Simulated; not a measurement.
Which arrangement of a defect in β-Ga2O3 is lowest?

Calculated with an electronic-structure code (density functional theory, PAW, plane waves); no spin–orbit coupling unless a column names it. Supercell Ga47O72Si, charge +1, a = 12.277 Å, b = 9.142 Å, c = 11.621 Å, α = 90.00°, β = 103.72°, γ = 90.00°, the single k point (¼, ¼, ¼) without its symmetry partners. All starts hold the same atoms, so total energies compare directly. Each was relaxed with PBEsol in a fixed cell; other functionals are single points on PBEsol atoms.

Starts (places in fractions of the cell):
- start 1: Si started on a Ga site at (0.659, 0.333, 0.657)
- start 2: Si started on a Ga site at (0.410, 0.500, 0.602)

**Question.** Which start is likely to end lowest, and by about how much?

**Answer.** PBEsol: start 2, by 0.58 eV over the next; r²SCAN: start 2, by 0.85 eV over the next; HSE06: start 2, by 0.81 eV over the next.

| start | PBEsol energy above the lowest (eV) | r²SCAN energy above the lowest (eV) | HSE06 energy above the lowest (eV) | moment (μB; PBEsol, HSE06) | nearest atoms at the end (Å) |
| --- | --- | --- | --- | --- | --- |
| start 1 | 0.58 | 0.85 | 0.81 | 0 (no spin) | O 1.79, O 1.79, O 1.80, O 1.85 |
| start 2 | 0.00 | 0.00 | 0.00 | 0 (no spin) | O 1.66, O 1.66, O 1.66, O 1.67 |

The functionals agree on the lowest. By HSE06 the Boltzmann weight of the second against the lowest is about 9e-05 at 1000 K, before site counts and vibrations.

Nearest atoms count from the first placed atom, else from the first vacant site. Each end is a point of small forces, not tested as a minimum, and a lower structure may exist that no start reached.

Wall times with 120 atoms in the input: r2SCAN single point (2 runs), 5.3 to 5.4 s each on one NVIDIA GB200 GPU, with 8 threads; PBEsol relaxation (2 runs), 7.7 to 13 s each on one NVIDIA GB200 or GB300 GPU, with 8 threads; HSE06 single point (2 runs), 53 s each on one NVIDIA GB200 GPU, with 8 threads. They ran on one NVIDIA GB200 or GB300 GPU, with 8 threads of Arm Neoverse V2. This isn't a like-for-like benchmark. The hosts were shared with other jobs. The program was a development build.
